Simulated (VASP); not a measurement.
# CsBr: self-consistent run

CsBr, molecule in box, 2 atoms in the cell. PBE; PAW potentials Br, Cs_sv (PBE set).

The cell is changed on purpose: last atom moved by 0.08 Å along z.

What the run is for: forces.

## Input

INCAR:
```
ALGO = Normal
EDIFF = 1E-8
EFERMI = MIDGAP
ENCUT = 550
GGA = PE
GGA_COMPAT = F
ISIF = 0
ISMEAR = 0
LASPH = T
LCHARG = F
LREAL = F
LWAVE = F
NBANDS = 28
NELM = 120
NELMDL = -8
PREC = Accurate
SIGMA = 0.03
```

KPOINTS:
```
k-points
0
Gamma
  1 1 1
```

POSCAR:
```
CsBr
1.0
    9.0000000000      0.0000000000      0.0000000000
    0.0000000000      9.0000000000      0.0000000000
    0.0000000000      0.0000000000     13.0000000000
Br Cs
1 1
Direct
    0.5014444400      0.5023333300      0.3844518800
    0.5014444400      0.5023333300      0.6269327300
```

Commands:
```
cat potpaw_PBE.64/Br/POTCAR potpaw_PBE.64/Cs_sv/POTCAR > POTCAR
mpirun -np 1 vasp_gam > vasp.out
```

## Result

- Gap on the mesh (eV): 2.666
- Fermi level (eV): -2.803

Levels at the zone centre (eV from the valence top there):

| 1 | 2 | 3 |
|---|---|---|
| 0.000 | 0.000 | 2.666 |

The largest force is 0.251 eV/A.

VASP 6.6.1 took 67 s on 1 core (AMD EPYC 9R45 (Zen 5)), a shared host.
